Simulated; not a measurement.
These are results of DFT PBE, scalar-relativistic, plane waves, PAW, not measurements. Settings: cutoff 420 eV, Γ-centred meshes spaced at most about 0.3 Å⁻¹, and about 0.25 Å⁻¹ or finer for metals (2π included), Gaussian smearing. Spin is collinear in cells that carry moments; the others ran without spin or lost their moments.

These are static total energies at zero pressure.

Two relaxed structures of Li₄TaO:

A. (parallel moments up to 0.7 μB)

```cif
data_structure
_symmetry_space_group_name_H-M 'P4/mmm'
_symmetry_Int_Tables_number 123
_cell_length_a 7.3098
_cell_length_b 7.3098
_cell_length_c 3.9293
_cell_angle_alpha 90.000
_cell_angle_beta 90.000
_cell_angle_gamma 90.000
_cell_volume 209.96
loop_
_atom_site_label
_atom_site_type_symbol
_atom_site_symmetry_multiplicity
_atom_site_Wyckoff_symbol
_atom_site_fract_x
_atom_site_fract_y
_atom_site_fract_z
_atom_site_occupancy
Li1 Li 4 n 0.79629 0.50000 0.00000 1
Ta1 Ta 1 d 0.50000 0.50000 0.50000 1
O1 O 1 c 0.50000 0.50000 0.00000 1
```

B. (no moments)

```cif
data_structure
_symmetry_space_group_name_H-M 'I422'
_symmetry_Int_Tables_number 97
_cell_length_a 7.3793
_cell_length_b 7.3793
_cell_length_c 3.8847
_cell_angle_alpha 90.000
_cell_angle_beta 90.000
_cell_angle_gamma 90.000
_cell_volume 211.54
loop_
_atom_site_label
_atom_site_type_symbol
_atom_site_symmetry_multiplicity
_atom_site_Wyckoff_symbol
_atom_site_fract_x
_atom_site_fract_y
_atom_site_fract_z
_atom_site_occupancy
Li1 Li 8 j 0.15067 0.65067 0.25000 1
Ta1 Ta 2 b 0.00000 0.00000 0.50000 1
O1 O 2 a 0.00000 0.00000 0.00000 1
```

Problem. Which is lower in energy, and by how much?

Solution. B is lower, by 0.32 eV/atom. A has space group P4/mmm (No. 123), 35.0 Å³/atom and no gap on its mesh; B has space group I422 (No. 97), 17.6 Å³/atom and no gap. Counting Li or Ta atoms around O (for each partner element, those within 1.25 times its shortest distance or 1.15 times the sum of covalent radii, where it is the nearest in units of that sum or under 1.3; a plus sign parts groups by distance over the sum of covalent radii), A has O 2+4 and B has O 2. Their magnetic states differ too. The denser one is the lower, and pressure would at first widen the difference. In A, Li is surrounded by 1 O at 2.17 Å, 2 Ta at 2.92 Å and 3 Li at 2.98–3.06 Å; Ta has 2 O at 1.96 Å and 8 Li at 2.92 Å; O has 2 Ta at 1.96 Å and 4 Li at 2.17 Å. In B, around Li lie 6 Li at 2.84–2.95 Å, 2 O at 2.97 Å, 2 Ta at 2.97 Å and 1 Li at 3.14 Å; around Ta lie 2 O at 1.94 Å and 8 Li at 2.97 Å; O is surrounded by 2 Ta at 1.94 Å and 8 Li at 2.97 Å. Both come from invented guesses. The lowest form computed isn't among them: it has space group P4/mmm (No. 123), 15.7 Å³/atom and lies 127 meV/atom below the best shown.

These runs have no spin–orbit coupling, which can matter for Ta. A magnetic state wasn't ruled out in cells without spin, among them I422. Another magnetic order may lie lower. Cells relaxed within their symmetry can be saddle points. Some types were kept out of the candidates beforehand, so the set may lack a known form.
